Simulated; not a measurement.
Computed with DFT PBE, scalar-relativistic, plane waves, PAW. All cells share a 420 eV cutoff and Γ-centred k meshes spaced at most about 0.3 Å⁻¹ (about 0.25 or finer for metals, 2π included). No spin polarisation.

Energies over the elements count from the elements' standard structures at the same level (N₂ as a molecule), with no fitted energy shifts.

Temperature and zero-point effects are left out. The comparison covers the computed candidates alone.

A search for Ti₂BN₃ gave 4 distinct relaxed structures. Coordination counts N atoms around B and Ti (those within 1.25 times the shortest such distance or 1.15 times the sum of covalent radii; a plus sign parts nearer from farther groups; the shortest distance is added where it is long for a bond). Cells relaxed within their symmetry can be saddle points.

**Question.** Which structure of Ti₂BN₃ came out lowest?

**Answer.** The one with space group P-62m (No. 189), reached from: random cell. It has a = 5.284 Å, c = 3.357 Å, 13.5 Å³/atom, no gap on the mesh. Ti is surrounded by 3 N at 1.92 Å; B has 3 N at 1.47 Å; N is surrounded by 1 B at 1.47 Å and 2 Ti at 1.92 Å. Its energy over the elements is −0.72 eV/atom. Whether it is stable depends on the other phases of the system, which aren't compared here. An observed structure of this formula, if there is one, may be missing.

```
Ti B N
1.0
     5.28437    0.00000    0.00000
    -2.64219    4.57640    0.00000
     0.00000    0.00000    3.35669
Ti B N
2 1 3
Direct
  0.33333 0.66667 0.50000
  0.66667 0.33333 0.50000
  0.00000 0.00000 0.50000
  0.72101 0.00000 0.50000
  0.00000 0.72101 0.50000
  0.27899 0.27899 0.50000
```

**Question.** How much higher is the P4/mmm structure with 9.5 Å³/atom and coordination Ti 4+4, B 8 from 2.5 Å (reached from: MgSc3Ru2 type (P4/mmm))?

**Answer.** 0.88 eV/atom. It has no gap on its mesh.

**Question.** How much higher is the P-3m1 structure with 8.3 Å³/atom and coordination Ti 6, B 6 from 1.9 Å (reached from: Zr3HC2 type (P-3m1))?

**Answer.** 36 meV/atom. It has no gap on its mesh.

Some types were kept out of the candidates beforehand, so the set may lack a known form.
